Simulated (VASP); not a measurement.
# HCl: screened Coulomb integrals of an active space by constrained RPA, by bond length

HCl, molecule in box, 2 atoms in the cell. PBE, constrained RPA for the effective Coulomb interaction; PAW potentials Cl_GW, H_GW (PBE set).

Room added around the molecule (Å): 8; Bond length: 1.535 Å, 1.20 times the bond of the free molecule (measured, or relaxed with PBE0-D4); Target states: HOMO-1 to LUMO; Empty bands asked for: 204; Cutoff of the response function (eV): 80.

## Input

INCAR.step1:
```
SYSTEM = HCl
ENCUT = 420
PREC = Accurate
ISMEAR = -1
SIGMA = 0.02
LASPH = .True.
EDIFF = 1E-7
GGA = PE
ALGO = Normal
NELM = 150
LWAVE = .True.
LCHARG = .False.
```

INCAR.step2, as INCAR.step1 but for:
```
- NELM = 150
+ NELM = 40
+ NELMIN = 12
+ NBANDS = 208
+ LOPTICS = .True.
```

INCAR.step3:
```
SYSTEM = HCl
ENCUT = 420
PREC = Accurate
ISMEAR = -1
SIGMA = 0.02
LASPH = .True.
GGA = PE
ALGO = CRPA
NBANDS = 208
ENCUTGW = 80
PRECFOCK = Fast
LOCALIZED_BASIS = BLOCH
LWAVE = .False.
LCHARG = .False.
NCRPA_BANDS = 3 4 5
NTARGET_STATES = 3 4 5
```

KPOINTS:
```
k-points
0
Gamma
  1 1 1
```

POSCAR:
```
HCl
1.0
    9.3100000000      0.0000000000      0.0000000000
    0.0000000000      8.4300000000      0.0000000000
    0.0000000000      0.0000000000      8.6700000000
Cl H
1 1
Direct
    0.5703759400      0.4745907500      0.5388650500
    0.4296240600      0.5254092500      0.4611349500
```

Commands (each step's output is kept before the next begins):
```
cat potpaw_PBE.64/Cl_GW/POTCAR potpaw_PBE.64/H_GW/POTCAR > POTCAR
cp INCAR.step1 INCAR
mpirun -np 4 vasp_std > vasp.out
cp INCAR.step2 INCAR
mpirun -np 4 vasp_std > vasp.out
cp INCAR.step3 INCAR
mpirun -np 4 vasp_std > vasp.out
```

## Result

- Screened Coulomb integral, mean over all pairs of target states (eV): 9.03
- Bare Coulomb integral, mean over all pairs (eV): 11.24

Target levels:

| Band | Energy (eV) | Occupation |
|---|---|---|
| 3 | -7.57 | 1.00 |
| 4 | -7.57 | 1.00 |
| 5 | -2.53 | 0.00 |

Screened density-density integrals (eV):

| Band | 3 | 4 | 5 |
|---|---|---|---|
| 3 | 10.70 | 9.44 | 8.06 |
| 4 | 9.44 | 10.71 | 8.06 |
| 5 | 8.06 | 8.06 | 8.80 |

Screened exchange integrals (eV):

| Band | 3 | 4 | 5 |
|---|---|---|---|
| 3 | 10.70 | 0.64 | 0.30 |
| 4 | 0.64 | 10.71 | 0.30 |
| 5 | 0.30 | 0.30 | 8.80 |

Bare density-density integrals (eV):

| Band | 3 | 4 | 5 |
|---|---|---|---|
| 3 | 14.27 | 12.75 | 9.22 |
| 4 | 12.75 | 14.28 | 9.22 |
| 5 | 9.22 | 9.22 | 10.26 |

Limits: bands 3 and 4 have equal energies, and equal levels are mixed arbitrarily, so single integrals with them aren't fixed.

VASP 6.6.1 took 48 s on 4 cores (AMD EPYC 7R43 (Zen 3)), a shared host.
